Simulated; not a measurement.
## AlB2Sb3: computed properties

Computed with DFT PBE, scalar-relativistic, plane waves, PAW.

Plane waves to 420 eV, a k mesh through Γ of 6×6×6 on the computed 6-atom cell and Gaussian smearing (0.10 eV); no spin polarisation.

The structure is relaxed at this level of theory with its symmetry kept, and needn't be the ground state of this composition.

```cif
data_structure
_symmetry_space_group_name_H-M 'P 1'
_symmetry_Int_Tables_number 1
_cell_length_a 5.9058
_cell_length_b 5.9058
_cell_length_c 8.0825
_cell_angle_alpha 90.000
_cell_angle_beta 90.000
_cell_angle_gamma 90.000
_cell_volume 281.90
loop_
_atom_site_label
_atom_site_type_symbol
_atom_site_fract_x
_atom_site_fract_y
_atom_site_fract_z
_atom_site_occupancy
Al1 Al 0.50000 0.50000 0.00000 1
B1 B 0.50000 0.50000 0.75623 1
B2 B 0.50000 0.50000 0.24377 1
Sb1 Sb 0.50000 0.50000 0.50000 1
Sb2 Sb 0.50000 0.00000 0.50000 1
Sb3 Sb 0.00000 0.50000 0.50000 1
```

| Quantity | Value |
| --- | --- |
| Space group | P4/mmm (No. 123) |
| Volume per atom | 46.98 Å³ |
| Formation energy from the elements' standard states (uncorrected) | +1.812 eV/atom |
| Kohn–Sham band gap | none (metal) |
| Density of states at the Fermi level | 10.0 states/eV per cell |
| Orbital (Löwdin) character within 0.5 eV of the Fermi level | Sb 5p 60 %, B 2p 23 %, Al 3p 13 % |
| Bader charge by site (e) | Al (1 in the cell) 1.77, B (2 in the cell) -0.97, Sb (1 in the cell) 0.24, Sb (2 in the cell) -0.04 |

Spin-orbit coupling is left out, which matters for the bands of heavy elements.

Another cell of AlB2Sb3 relaxed alike, in Cmmm, lies 1.31 eV/atom lower, so this cell isn't the stable form at this level.

The cell was found from a structure generator's guess, not taken from experiment. Löwdin shares on free-atom orbitals overweight diffuse shells.

Wall-clock times with 6 atoms in the input, where recorded: PBE single point, 2.7 min; PBE cell relaxation (2 runs), 97 s to 5 min each. They ran on one thread of Arm Neoverse V2. Launch command: `dft run input.yaml --threads 1 --pin off --max-ram 2560MiB --backend cpu --events-out ev --progress --plain --runs-dir out`. The times give a sense of scale, and aren't a controlled comparison. The hosts were shared, and the program was a development build.
